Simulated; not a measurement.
Crystal: TiAs.

```
CELL_PARAMETERS angstrom
3.19461 0.00000 0.00000
0.00000 3.19461 0.00000
0.00000 0.00000 3.19461
ATOMIC_POSITIONS crystal
Ti 0.50000 0.50000 0.50000
As 0.00000 0.00000 0.00000
```

The cell was built by a generator and needn't be a form met in nature.

| Property | Result |
| --- | --- |
| Program | unnamed code |
| Task | relaxation of cell and atoms |
| Functional | PBEsol0 |
| Potentials or basis | built-in PAW |
| Cutoff | 420 eV (not typed: the program's choice for these potentials) |
| k mesh | 4 × 4 × 4 |
| Occupations | fermi-dirac, width 0.05 eV |
| Spin | no spin polarisation |

At the start: volume 16.30 Å³/atom.

Q: How do energy, volume and symmetry change on relaxing?

A: It ends after 5 steps and the volume is 15.47 Å³/atom (-5.1 %); space group Pm-3m (No. 221, to 0.05 Å).

The path:
| step | energy change (eV) | largest force (eV/Å) | volume (Å³) |
| --- | --- | --- | --- |
| 1 | 0.0000 | 0.0000 | 32.60 |
| 2 | -0.0050 | 0.0000 | 29.50 |
| 3 | -0.0381 | 0.0000 | 31.06 |
| 4 | -0.0384 | 0.0000 | 30.94 |
| 5 | -0.0379 | 0.0000 | 30.94 |

Final structure:
```cif
data_structure
_symmetry_space_group_name_H-M 'P 1'
_symmetry_Int_Tables_number 1
_cell_length_a 3.1394
_cell_length_b 3.1394
_cell_length_c 3.1394
_cell_angle_alpha 90.000
_cell_angle_beta 90.000
_cell_angle_gamma 90.000
_cell_volume 30.94
loop_
_atom_site_label
_atom_site_type_symbol
_atom_site_fract_x
_atom_site_fract_y
_atom_site_fract_z
_atom_site_occupancy
Ti1 Ti 0.50000 0.50000 0.50000 1
As1 As 0.00000 0.00000 0.00000 1
```

Caveat: the k mesh is coarse (spacing up to 0.49 Å⁻¹), so the values aren't converged, least of all with exact exchange; the plane-wave basis is chosen anew once the cell has moved, so the energies of steps on either side of that aren't comparable; the PAW data sets come from PBE, with cores solved anew for the run's functional, which leaves a small shift of forces and pressure.

A run of the PBEsol0 cell relaxation behind this (2 atoms in its input) needed 54 s of wall time on 2 threads of Intel Xeon Platinum 8259CL (Skylake/Cascade Lake), with a peak memory of 0.76 GiB. The command was `dft run input.yaml --threads 2 --pin off --max-ram 5632MiB --backend cpu --events-out ev --progress --plain --runs-dir out`. The host was shared, so the time is rough. The program was a development build.
